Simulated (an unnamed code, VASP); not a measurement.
# One calculation of Mo, two programs

File POSCAR:

```
Mo
1.0
    1.5063440462      0.8696881406      1.9451859616
   -1.5063440462      0.8696881406      1.9451859616
    0.0000000000     -1.7393762811      1.9451859616
Mo
1
Direct
    0.0000000000      0.0000000000      0.0000000000
```

INCAR.step1

```
SYSTEM = Mo
ALGO = Normal ; EDIFF = 1E-4
ENCUT = 520 ; GGA = PE
ISMEAR = 0 ; LASPH = .True.
LCHARG = .False. ; LREAL = .False.
LWAVE = .True. ; NBANDS = 13
NELM = 100 ; PREC = Accurate
SIGMA = 0.1
```

The input INCAR.step2:

```
SYSTEM = Mo
ALGO = Normal ; EDIFF = 1E-6
ENCUT = 520 ; ISIF = 2
ISMEAR = 0 ; ISTART = 1
LASPH = .True. ; LCHARG = .False.
LMIXTAU = .True. ; LREAL = .False.
LWAVE = .False. ; METAGGA = R2SCAN
NBANDS = 13 ; NELM = 100
PREC = Accurate ; SIGMA = 0.1
```

The input KPOINTS:

```
k-points
0
Gamma
  9 9 9
  0 0 0
```

Input for the unnamed code:

```yaml
crystal:
  lattice:
    - [1.5063440462, 0.8696881406, 1.9451859616]
    - [-1.5063440462, 0.8696881406, 1.9451859616]
    - [0.0, -1.7393762811, 1.9451859616]
  atoms:
    - { symbol: Mo, position: [0.0, 0.0, 0.0] }
basis:
  ecutwfc: 500
kpoints:
  mp_grid: { grid: [9, 9, 9] }
hamiltonian:
  xc: r2scan
scf:
  occupations: { method: gaussian, width: 0.1 }
  lower_state_search: "off"
output:
  forces: true
  stress: true
  eigenvalues: true
```

Alike in both runs: task single point; functional r2SCAN; k mesh 9 × 9 × 9; occupations gaussian, width 0.1 eV; no spin polarisation.

|  | VASP | unnamed code |
| --- | --- | --- |
| version | VASP 6.6.1 | unnamed code |
| potentials or method | VASP PAW PBE potentials, release 64 (Mo_sv) | scalar-relativistic, plane waves, PAW |
| plane-wave cutoff (eV) | 520 | 500 |
| valence electrons in the cell | 14 | 14 |

|  | VASP | unnamed code | unnamed code less VASP |
| --- | --- | --- | --- |
| gap on the k mesh at the Fermi level (eV) | none | none | - |
| pressure (GPa) | 15.8 | 14.4 | -1.36 |
| largest component of the traceless stress (GPa) | 7.87 | 7.66 | -0.206 |

A gap of «none» marks a metal or a gap that the smearing closes.

Caveats: so large a pressure means that the cell lies far from this level's equilibrium, or that cutoff or potentials fall short (VASP); the potentials were made for another functional, which shifts forces and pressure (VASP).
